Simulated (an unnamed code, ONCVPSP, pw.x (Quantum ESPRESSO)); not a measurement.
# W (Z = 74): does the ONCV potential hold in the solid?

ONCVPSP 4.0.1.1 (patched build) input, shortened (lines: element, Z, core and valence counts, functional; n l f; lmax; l rc ep ncon nbas qcut; lloc lpopt rc5 dvloc0; l nproj debl; icmod fcfact rcfact), PBEsol, scalar-relativistic:

```
  W 74.00   10    4  -116133      upf
    1    0    2.00
    2    0    2.00
    2    1    6.00
    3    0    2.00
    3    1    6.00
    3    2   10.00
    4    0    2.00
    4    1    6.00
    4    2   10.00
    4    3   14.00
    5    0    2.00
    5    1    6.00
    5    2    4.00
    6    0    2.00
    2
    0    1.80    0.00    5    9    6.00
    1    1.45    0.00    4    9   11.00
    2    2.85    0.00    4    9    6.70
    4    1    1.00    0.00
    0    2    2.20
    1    2    3.70
    2    2    3.50
    1    0.50    0.00
```

Atomic tests: cutoffs needed: 36 Ha and 44 Ha (the cutoffs (Ha) at which the residual kinetic energy of the hardest occupied pseudo-wave falls to 1 and 0.1 mHa per electron); ghost test: no bound ghost flagged; GHOST(+) flagged for s at 90.1 eV; largest excitation error: -34 meV (all-electron minus pseudo) for 5s2 5p6 5d3 6s0, out of 4 test configurations.

Crystal test: diamond W in pw.x 7.5, no spin, 8³ k-points, Fermi–Dirac smearing 0.01 Ry, cutoffs 105/420 Ry. The reference is all-electron LAPW (unnamed code) with the same functional, mesh and smearing; V0 and B0 come from Birch–Murnaghan fits to the pressures at five volumes. Errors are pseudo minus all-electron; Δ is the rms difference of the E(V) curves that follow from these fits, minima aligned, over ±6 % about the mean V0. Mesh and smearing are coarse, so the numbers serve the comparison and aren't converged zero-temperature values; the lattice is a test structure that the element need not adopt.

All-electron: a0 = 5.760 Å (V0 = 23.89 Å³/atom), B0 = 129.0 GPa.

Q: How far does the potential miss the all-electron equation of state?

A: mean pressure error (GPa): -2.38; a0 (Å): 5.724; a0 error (%): -0.63; B0 error (%): -1.2; Δ (meV/atom): 12.8. The largest radius (2.85 bohr) exceeds half the bond length (2.36 bohr), so the spheres overlap, which is one possible source of error among others. This is a poor potential for the solid.

```json
{"V (Å³/atom)": "22.719", "P all-electron (GPa)": "7.14", "P pseudo (GPa)": "4.22"}
{"V (Å³/atom)": "23.317", "P all-electron (GPa)": "3.29", "P pseudo (GPa)": "0.68"}
{"V (Å³/atom)": "23.915", "P all-electron (GPa)": "-0.12", "P pseudo (GPa)": "-2.46"}
{"V (Å³/atom)": "24.513", "P all-electron (GPa)": "-3.15", "P pseudo (GPa)": "-5.26"}
{"V (Å³/atom)": "25.111", "P all-electron (GPa)": "-5.84", "P pseudo (GPa)": "-7.75"}
```

Q: At the middle volume, how do free energy and pressure move when the wave cutoff is lowered (ecutrho kept at four times it)?

A:

```csv
cutoff (Ry),shift of F (meV/atom),shift of P (GPa)
47,+3039.9,-64.30
63,+489.7,-17.39
84,+22.9,-1.42
```

The run at the middle volume (29 k-points, 9 iterations) took about 2.5 min on one core of a shared host (Neoverse-N1, 64 threads, 124 GiB, load 58).
